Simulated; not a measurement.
Calculated ¹⁷O NMR of the central transition for CsCa₂Ta₃O₁₀

Cell: a COD entry, ions relaxed with PBE at fixed cell.

Space group P4/mmm (No. 123); a = 3.8659, c = 15.2538 Å.

```
site  Wyckoff  site symmetry       x       y       z
  Cs       1d          4/mmm  0.5000  0.5000  0.5000
  Ca       2h            4mm  0.5000  0.5000  0.1488
 Ta4       1a          4/mmm  0.0000  0.0000  0.0000
 Ta5       2g            4mm  0.0000  0.0000  0.2814
  O7       4i           2mm.  0.0000  0.5000  0.2520
 O11       2g            4mm  0.0000  0.0000  0.1288
 O13       2g            4mm  0.0000  0.0000  0.3986
 O15       2f           mmm.  0.0000  0.5000  0.0000
```

One atom of each set is listed.

Level of theory: DFT, r2SCAN, plane waves and PAW, scalar-relativistic, 500 eV cutoff, Γ-centred 5×5×2 k-points, Fermi–Dirac smearing 0.02 eV.

¹⁷O has I = 5/2 and Q = -25.58 mb (Pyykkö 2018); at 9.4 T its Larmor frequency is ν₀ = 54.3 MHz. Only the quadrupole interaction is simulated: positions count from each site's isotropic chemical shift, and J coupling is left out, as are shift anisotropy and dipolar coupling, which fast spinning averages.

Task: Give C_Q, η, the quadrupolar product P_Q = |C_Q|(1 + η²/3)^½, the second-order isotropic shift and the breadth of the pattern (fast magic-angle spinning) for each O site.

Result: 

| site | first shell | C_Q (MHz) | η | P_Q (MHz) | δ_QIS (ppm) | breadth (kHz) |
| --- | --- | --- | --- | --- | --- | --- |
| O7 | 2 Ta at 1.98 Å, angle 154°; also 2 Ca at 2.49 Å | -1.79 | 0.90 | 2.02 | -8.29 | 1.00 |
| O11 | 2 Ta at 1.96–2.33 Å, angle 180°; also 4 Ca at 2.75 Å | 0.117 | 0.00 | 0.117 | -0.0280 | 0.00326 |
| O13 | 1 Ta at 1.79 Å; also 4 Cs at 3.14 Å | 2.47 | 0.00 | 2.47 | -12.5 | 1.45 |
| O15 | 2 Ta at 1.93 Å, angle 180°; also 4 Ca at 2.98 Å | -0.397 | 0.41 | 0.408 | -0.339 | 0.0426 |

δ_QIS = −(ν_Q²/30ν₀²)[I(I+1) − 3/4](1 + η²/3) × 10⁶ ppm with ν_Q = 3|C_Q|/[2I(2I−1)]; it falls as 1/B₀² in ppm, and the breadth as 1/B₀ in kHz.

An axis of threefold or higher order runs through O11 and O13, so V_zz lies along it and η is zero.

The largest force is 0.6 eV/Å, so the atoms aren't at the calculated equilibrium and relaxing them would move these values. Without spin–orbit coupling the gradients at and beside Ta can be off by some per cent, at some sites by more. The database entry as given showed forces above 3 eV/Å or a pressure above 30 GPa, though relaxing it moves no atom far.

The run took 60 s of wall time (60 s of CPU time) and 1.1 GiB at its peak, on 1 thread of Arm Neoverse V1 (aarch64; 28 cores open to the job, memory cap 2.5 GiB, no GPU), a shared host with a load of 1.0 a core.
